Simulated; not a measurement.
# ¹⁷O NMR of the central transition in KAuN4O12 at a changed volume

Cell: a structure deposited in the COD, relaxed with PBE at fixed cell and then changed (volume scaled by 1.03, ions relaxed).

```yaml
crystal:
  lattice:
    - [8.46436, 0.00000, 0.00000]
    - [0.00000, 7.21070, 0.00000]
    - [-5.19477, 0.00000, 8.70758]
  atoms:
    - { symbol: K, position: [0.50000, 0.00000, 0.50000] }
    - { symbol: K, position: [0.50000, 0.50000, 0.00000] }
    - { symbol: Au, position: [0.00000, 0.00000, 0.00000] }
    - { symbol: Au, position: [0.00000, 0.50000, 0.50000] }
    - { symbol: N, position: [0.69620, 0.75125, 0.83480] }
    - { symbol: N, position: [0.30380, 0.25125, 0.66520] }
    - { symbol: N, position: [0.30380, 0.24875, 0.16520] }
    - { symbol: N, position: [0.69620, 0.74875, 0.33480] }
    - { symbol: N, position: [0.82866, 0.10880, 0.17050] }
    - { symbol: N, position: [0.17134, 0.60880, 0.32950] }
    - { symbol: N, position: [0.17134, 0.89120, 0.82950] }
    - { symbol: N, position: [0.82866, 0.39120, 0.67050] }
    - { symbol: O, position: [0.92703, 0.98318, 0.25158] }
    - { symbol: O, position: [0.07297, 0.48318, 0.24842] }
    - { symbol: O, position: [0.07297, 0.01682, 0.74842] }
    - { symbol: O, position: [0.92703, 0.51682, 0.75158] }
    - { symbol: O, position: [0.78147, 0.89328, 0.80836] }
    - { symbol: O, position: [0.21853, 0.39328, 0.69164] }
    - { symbol: O, position: [0.21853, 0.10672, 0.19164] }
    - { symbol: O, position: [0.78147, 0.60672, 0.30836] }
    - { symbol: O, position: [0.72553, 0.20558, 0.19310] }
    - { symbol: O, position: [0.27447, 0.70558, 0.30690] }
    - { symbol: O, position: [0.27447, 0.79442, 0.80690] }
    - { symbol: O, position: [0.72553, 0.29442, 0.69310] }
    - { symbol: O, position: [0.82644, 0.15204, 0.03869] }
    - { symbol: O, position: [0.17356, 0.65204, 0.46131] }
    - { symbol: O, position: [0.17356, 0.84796, 0.96131] }
    - { symbol: O, position: [0.82644, 0.34796, 0.53869] }
    - { symbol: O, position: [0.75598, 0.70010, 0.96752] }
    - { symbol: O, position: [0.24402, 0.20010, 0.53248] }
    - { symbol: O, position: [0.24402, 0.29990, 0.03248] }
    - { symbol: O, position: [0.75598, 0.79990, 0.46752] }
    - { symbol: O, position: [0.56349, 0.68839, 0.71872] }
    - { symbol: O, position: [0.43651, 0.18839, 0.78128] }
    - { symbol: O, position: [0.43651, 0.31161, 0.28128] }
    - { symbol: O, position: [0.56349, 0.81161, 0.21872] }
```

Atoms are numbered from 1 in the order listed; like atoms form one site, named after its first atom.

The numbers come from a DFT calculation (PBE, plane waves and PAW, scalar-relativistic, 420 eV cutoff, Γ-centred 3×3×3 k-points, Fermi–Dirac smearing 0.02 eV).

¹⁷O has I = 5/2 and Q = -25.58 mb (Pyykkö 2018); at 35.2 T its Larmor frequency is ν₀ = 203.3 MHz. Only the quadrupole interaction is simulated: positions count from each site's isotropic chemical shift, and J coupling is left out, as are shift anisotropy and dipolar coupling, which fast spinning averages.

Question: Give C_Q, η, the quadrupolar product P_Q = |C_Q|(1 + η²/3)^½, the second-order isotropic shift and the breadth of the pattern (fast magic-angle spinning) for each O site.

Answer: 

```tsv
site	first shell	C_Q (MHz)	η	P_Q (MHz)	δ_QIS (ppm)	breadth (kHz)
O13	1 N at 1.22 Å; also 1 Au at 2.92 Å	12.2	0.93	13.9	-28.0	12.6
O17	1 N at 1.36 Å, 1 Au at 2.03 Å, angle 114°; also 1 K at 2.90 Å	-12.7	0.47	13.2	-25.4	12.0
O21	1 N at 1.23 Å; also 1 K at 2.86 Å	-12.1	0.91	13.6	-27.0	12.3
O25	1 N at 1.36 Å, 1 Au at 2.03 Å, angle 115°	-12.7	0.51	13.2	-25.3	11.9
O29	1 N at 1.23 Å; also 1 K at 2.76 Å, 1 Au at 2.89 Å	-12.1	0.98	13.8	-27.8	12.4
O33	1 N at 1.22 Å; also 1 K at 3.01 Å	-11.9	0.95	13.6	-26.8	12.0
```

δ_QIS = −(ν_Q²/30ν₀²)[I(I+1) − 3/4](1 + η²/3) × 10⁶ ppm with ν_Q = 3|C_Q|/[2I(2I−1)]; it falls as 1/B₀² in ppm, and the breadth as 1/B₀ in kHz.

The broadest static pattern spans 43 kHz. The table holds for spinning faster than that; slower spinning leaves sidebands.

At O17 V_zz points along the shorter of its two bonds, to N (within 12°).

Without spin–orbit coupling the gradients at and beside Au can be off by some per cent, at some sites by more.

Time and hardware: the run behind this (36 atoms in its input) took 81 s (wall time) on 4 threads of AMD EPYC 7R43 (Zen 3), with a peak memory of 2.3 GiB. Command: `dft run input.yaml --threads 4 --pin off --max-ram 8192MiB --backend cpu --events-out ev --progress --plain --runs-dir out`. The host was shared with other jobs. The program was a development build.
